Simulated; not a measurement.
**TiSe (zincblende): equation of state**

The task here is to estimate one member of a computed series from the others.

Method: DFT PBE, scalar-relativistic, plane waves, PAW.

2 further runs of the same task are left out: 1 that didn't finish, 1 set aside as unsound or not needed. Runs told in other sessions of the task aren't counted.

## The starting structure

It takes space group F-43m (No. 216, cubic). The conventional cell has a = 5.815 Å, b = 5.815 Å, c = 5.815 Å, α = 90.00°, β = 90.00°, γ = 90.00°. Ti (site symmetry -43m) is surrounded by 4 Se at 2.52 Å. Around Se (site symmetry -43m) lie 4 Ti at 2.52 Å.

As a file:

```
Ti Se
1.0
     0.00000    2.90749    2.90749
     2.90749    0.00000    2.90749
     2.90749    2.90749    0.00000
Ti Se
1 1
Direct
  0.00000 0.00000 0.00000
  0.25000 0.25000 0.25000
```

An earlier run at PBE left this cell at 24.578 Å³/atom and 0.06 GPa (10×10×10 mesh).

Volume factors to run: 0.980, 1.020, 0.960, 1.040, 1.070, 1.100, 0.945.

The first run:

input.yaml reads:

```yaml
crystal:
  lattice:
    - [0.0, 2.8879717428, 2.8879717428]
    - [2.8879717428, 0.0, 2.8879717428]
    - [2.8879717428, 2.8879717428, 0.0]
  atoms:
    - { symbol: Ti, position: [0.0, 0.0, 0.0], spin: 1.14 }
    - { symbol: Se, position: [0.25, 0.25, 0.25] }
basis:
  ecutwfc: 420
  ecutrho_ratio: 4
kpoints:
  mp_grid: { grid: [10, 10, 10] }
hamiltonian:
  xc: pbe
scf:
  occupations: { method: gaussian, width: 0.05 }
output:
  forces: true
  stress: true
  eigenvalues: true
  populations: true
magnetization:
  spin_polarized: true
```

Launch:

```sh
> dft run input.yaml --threads 2 --pin off --max-ram 2662MiB --backend cpu --events-out ev --progress --plain --runs-dir out
```

Steps of the session up to this table: At 0.980 of the relaxed volume; Scaling the volume by 1.020; Volume × 0.960; Volume × 1.040; Volume × 1.070; Scaling the volume by 1.100; Scaling the volume by 0.945.

One table of the session follows, with a row left open; its other results are not shown here.

It belongs to the step «Energy and pressure against volume». 

| volume (Å³/atom) | energy (meV/atom) | pressure (GPa) | moment of atom 1 (μB) |
| --- | --- | --- | --- |
| 23.227 | 12.25 | 3.30 | 0.79 |
| 23.595 | 6.09 | 2.10 | 0.82 |
| 24.087 | 1.81 | 1.09 | 0.95 |
| 24.578 | 0.00 | 0.06 | 1.04 |
| 25.070 | 1.45 | -1.06 | 1.08 |
| 25.561 | 6.20 | -1.70 | 1.18 |
| 26.299 | ? | ? | ? |
| 27.036 | 26.33 | -3.11 | 1.47 |

**Question.** Estimate the row for volume (Å³/atom) = 26.299.

Worked estimate for «energy (meV/atom)». A straight line through the neighbours (25.561, 6.20) and (27.036, 26.33) gives 6.20 + (26.33 − 6.20) × (26.299 − 25.561) / (27.036 − 25.561) = 16.27; a parabola fitted to 3 rows on both sides gives 15.17.

**Answer.** energy (meV/atom): 14.85; pressure (GPa): -2.01; moment of atom 1 (μB): 1.41. In «energy (meV/atom)» the line misses by +1.42 and the parabola by +0.32.

Limits of these values: Warnings in the runs' records: stability check not made.

Run times: 8 of the runs behind this (inputs of 2 atoms) took 6.7 to 25 s of wall time each (median 9.8 s), on 2 threads of Arm Neoverse V2. The hosts were shared, so the times are rough. The program was a development build.
